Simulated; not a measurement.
BaZrO3: reading a single point

```
O Ba Zr
1.0
     4.21853    0.00530   -0.01564
     0.00530    4.31104    0.01442
    -0.01564    0.01442    4.25296
O Ba Zr
3 1 1
Direct
  0.02466 0.52208 0.48174
  0.48615 0.00055 0.51269
  0.48758 0.47744 0.98814
  0.99308 0.01971 0.01314
  0.52711 0.51248 0.47814
```

The numbers come from plane-wave PAW DFT: r2SCAN, no spin polarisation, 500 eV, 4×4×4 (shifted by 0.5, 0, 0.5 steps) k points, fermi-dirac occupations (width 0.1 eV). Nothing was relaxed.

(1) Is the cell too large or too small?

(2) What is the character of the valence top and the conduction bottom?

(3) What is the formation energy?

(4) Where is the largest force?

(5) What do density and ELF say about some of the short contacts?

(6) What is the band gap?

Origin: a known structure type with other elements, at an estimated volume, so it need not be a known compound. Caveats: an odd or shifted mesh can miss the band edges, so this level's true gap may be smaller.

Results:

(1) The pressure is -6.0 GPa (compression positive), so with the atoms held at these fractions the cell would first shrink; the forces are large, so a full relaxation may end otherwise. The principal stresses -7.8, -6.1, -4.2 GPa differ, so its shape would change too.

(2) Within 0.7 eV of the edges, the states project mainly on O p (95 %) below the gap and on Zr d (84 %) above it.

(3) -3.54 eV an atom against the elements' usual phases (free molecules for gases, crystals otherwise, with no correction for O₂ or N₂), so it is bound against them; other compounds may still compete. Relaxing would lower it.

(4) The largest is on O1: 1.21 eV/Å, components (-1.18, -0.23, -0.10). It makes 11° with the line to a nearest neighbour, Zr5 at 2.10 Å, pointing towards it.

(5) O–Zr at 2.10 Å: least valence density 0.66 e/Å³ and ELF 0.22 there. Ba–O at 2.88 Å: least valence density 0.15 e/Å³ and ELF 0.08 there, a closed-shell (ionic or weak) contact. These are pseudo-fields; inside the PAW spheres they differ from the all-electron ones.

(6) The gap on the k mesh is 4.01 eV; the mesh may miss the band edges, so the true gap of this level can be smaller.

Time and hardware: the run behind this (5 atoms in its input) took 23 s (wall time) on one thread (processor not recorded). The program was a development build.
